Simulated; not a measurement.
# PrClO: rattling a relaxed structure

The cell was reached from a generator's guess, though it ends in a space group that the part of the Crystallography Open Database at hand lists for this formula.

Theory: DFT PBE, scalar-relativistic, plane waves, PAW, and for the lanthanide a 4f-in-core norm-conserving potential. Settings: cutoff 660 eV, Γ-centred mesh 6×6×4 on the computed 6-atom cell, Gaussian smearing of 0.02 eV; no spin polarisation.

The cell below (6 atoms, space group P4/nmm (No. 129)) is relaxed within its symmetry.

```cif
data_structure
_symmetry_space_group_name_H-M 'P 1'
_symmetry_Int_Tables_number 1
_cell_length_a 4.1106
_cell_length_b 4.1106
_cell_length_c 6.8809
_cell_angle_alpha 90.000
_cell_angle_beta 90.000
_cell_angle_gamma 90.000
_cell_volume 116.27
loop_
_atom_site_label
_atom_site_type_symbol
_atom_site_fract_x
_atom_site_fract_y
_atom_site_fract_z
_atom_site_occupancy
Pr1 Pr 0.00000 0.50000 0.17378 1
Pr2 Pr 0.50000 0.00000 0.82622 1
Cl1 Cl 0.00000 0.50000 0.62716 1
Cl2 Cl 0.50000 0.00000 0.37284 1
O1 O 0.50000 0.50000 0.00000 1
O2 O 0.00000 0.00000 0.00000 1
```

For the test a repeat of it with 12 atoms (edges 4.11, 6.88, 8.22 Å) was strained at random (σ = 1.5 % a component), the atoms were moved at random (σ = 0.05 Å), and all was relaxed again on a coarse 4×2×2 mesh (in the run’s order of axes) with 0.10 eV smearing, with no symmetry imposed.

Question: What happens?

Answer: It returns, within 1 meV/atom of the unmoved cell on that mesh and with the same symmetry when read at 0.1 Å. No instability shows in this cell; modes of other wave vectors, which need another repeat, aren't tested.

The lanthanide is trivalent by construction, without f bands, f moments or other valences.

Wall times, where recorded: PBE single point (12 atoms), 26 s; PBE cell relaxation (2 runs, 6 to 12 atoms), 48 s to 2.7 min each. They ran on one thread of Arm Neoverse V2. Launch command: `dft run input.yaml --threads 1 --pin off --max-ram 2816MiB --backend cpu --events-out ev --progress --plain --runs-dir out`. Each time covers all that its run computed. The hosts were shared with other jobs. The program was a development build.
